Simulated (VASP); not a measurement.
LiBH4, 6 atoms in the cell. The structure is trigonal, space group R3m (No. 160). The conventional cell has a = 4.185 Å, b = 4.185 Å, c = 10.909 Å, α = 90.00°, β = 90.00°, γ = 120.00°. Li (site symmetry 3m) has 3 H at 1.87 Å as nearest neighbours. B (site symmetry 3m) has 4 H at 1.22 to 1.23 Å as nearest neighbours. H (site symmetry m) is surrounded by 1 B at 1.22 Å. Around H (site symmetry 3m) lie 1 B at 1.23 Å. The cell was built by a generator and needn't be a form met in nature.

```yaml
Program: VASP 6.6.1
Task: relaxation of cell and atoms
Functional: PBE
Potentials_or_basis: VASP PAW PBE potentials, release 64 (Li_sv, B, H)
Cutoff: 600 eV
k_mesh: 9 × 9 × 9
Occupations: gaussian, width 0.02 eV
Spin: no spin polarisation
Dipole_correction: no
Further_INCAR_settings: ALGO = Normal; EDIFF = 1e-06; IBRION = 2; EDIFFG = -0.01; NSW = 100; ISIF = 3
```

Potentials or basis: VASP PAW PBE potentials, release 64 (Li_sv, B, H).

Launch:

```sh
$ cat potpaw_PBE.64/Li_sv/POTCAR potpaw_PBE.64/B/POTCAR potpaw_PBE.64/H/POTCAR > POTCAR
$ mpirun -np 1 vasp_std > vasp.out
```

Hardware: 1 thread of Intel(R) Xeon(R) Platinum 8488C (Sapphire Rapids) (shared host).

Question: Estimate the wall time of this run.

Answer: It took 40 s on 1 thread of Intel(R) Xeon(R) Platinum 8488C (Sapphire Rapids), on a shared host, peak memory 0.22 GiB. Counts: scf iterations 13, k points 85, ion steps 1.
